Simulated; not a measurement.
Notes on LaBeSi

```
La Be Si
1.0
     4.12420    0.00000    0.00000
    -2.06210    3.57167    0.00000
     0.00000    0.00000    7.54270
La Be Si
2 2 2
Cartesian
  0.0000 0.0000 0.0724
  0.0000 0.0000 3.8438
  -0.0002 2.3812 1.8857
  2.0619 1.1904 5.6570
  -0.0002 2.3812 5.8629
  2.0619 1.1904 2.0916
```

Method: PBE, no spin polarisation; PAW, plane waves to 420 eV, 9×9×5 Γ-centred mesh, fermi-dirac occupations (width 0.0306 eV), atoms fixed.

Where is the largest force?

The largest is on Si6 (and as large on other atoms): 0.74 eV/Å, components (0.00, 0.00, -0.74). It makes 85° with the line to a nearest neighbour, Be3 at 2.39 Å.

Is the cell too large or too small?

The pressure is 8.3 GPa (compression positive), so with the atoms held at these fractions the cell would first expand. The principal stresses 4.8, 4.8, 15.3 GPa differ, so its shape would change too.

Is it stable against the elements?

-0.37 eV an atom against the elements' usual phases (free molecules for gases, crystals otherwise, with no correction for O₂ or N₂), so it is bound against them; other compounds may still compete. Relaxing would lower it.

Metal or insulator?

It is a metal, with about 5.7 states/eV a cell as the mean within 0.25 eV of the Fermi level, mostly La d (63 %) and Si p (14 %).

Give the Bader charges.

Bader charges in e: La +1.18, Be +1.01, Si -2.19. In the mean La gives up most and Si takes most.

Origin: a known structure type with other elements, at an estimated volume, so it need not be a known compound. Caveats: many states at the Fermi level without spin polarisation, so a magnetic state may lie lower; f levels without a U or exact exchange are poorly placed.

Time and hardware: the run behind this (6 atoms in its input) needed 90 s (wall time) on one thread (processor not recorded). The program was a development build.
